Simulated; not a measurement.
Elements on the sites of an ideal fcc lattice, at a guessed lattice constant:

```xyz
16
Lattice="-4.2488 4.2488 -4.2488 4.2488 4.2488 4.2488 4.2488 -4.2488 -4.2488" Properties=species:S:1:pos:R:3 pbc="T T T"
Be    4.2488    2.1244    2.1244
Al    2.1244   -2.1244   -4.2488
Al    4.2488   -2.1244   -2.1244
Al    0.0000    0.0000   -4.2488
Al    2.1244    2.1244   -4.2488
Al    4.2488    2.1244   -2.1244
Al    4.2488    0.0000    0.0000
Al   -2.1244    2.1244   -4.2488
Al    0.0000    2.1244   -2.1244
Al    2.1244    4.2488   -2.1244
Al    0.0000    0.0000    0.0000
Al   -2.1244    4.2488   -2.1244
Al    0.0000    4.2488    0.0000
Al    2.1244    4.2488    2.1244
Ca    2.1244    0.0000   -2.1244
Ca    2.1244    2.1244    0.0000
```

Cell and atoms were relaxed without symmetry on coarser meshes and computed once more. The calculation used DFT PBE, scalar-relativistic, plane waves, PAW.

Cutoff 420 eV; k points 5×7×5 on the computed 16-atom cell (Γ-centred); Gaussian smearing, width 0.10 eV; no spin polarisation.

The relaxation ran on 2×2×2 (shifted) and then 3×4×4 k points with a smearing of 0.1 eV, from sites shaken by 0.02 Å.

Problem. What does the relaxation give?

Solution. A volume of 18.43 Å³/atom and no gap on the mesh. It lies 0.02 eV/atom below the elements' standard states (static lattices, no corrections for gases). The atoms leave their sites by 1.10 Å (root mean square) and 1.59 Å at most, and the cell stretches by up to 27.6 % at fixed volume, so the lattice hasn't survived.

```xyz
16
Lattice="-3.4238 5.2937 -4.7791 2.5475 3.3485 3.5719 4.9397 -4.1284 -4.9180" Properties=species:S:1:pos:R:3 pbc="T T T"
Be   -0.3855    6.7672   -2.3412
Al    4.2205   -1.3789   -5.4237
Al    1.1905    2.9026   -7.6840
Al    1.7144    3.9885   -1.1730
Al    1.6971    1.7892   -5.2901
Al    3.2315    2.4935   -2.9202
Al    4.5863    0.2508   -1.8302
Al   -0.5107    3.3723   -5.5008
Al    0.3158    2.4346   -2.9709
Al    1.0809    4.9714   -3.8189
Al    3.3763    3.9023   -5.4036
Al    3.1882    0.4907   -7.2056
Al    4.7301    1.4820   -4.9655
Al    1.7353    3.4660    1.5927
Ca    1.9934   -0.5244   -3.4650
Ca    1.7935    0.9073   -0.3075
```

The final mesh leaves forces up to 0.11 eV/Å and stresses up to 0.5 GPa: the relaxation ran on a coarser mesh, so the cell's shape, its bonds and its energy belong partly to that mesh.

Cost: 2 runs of about 6.7 core-minutes in all (earlier runs that led there not counted), on Intel Xeon Platinum 8375C (Ice Lake) (shared hosts).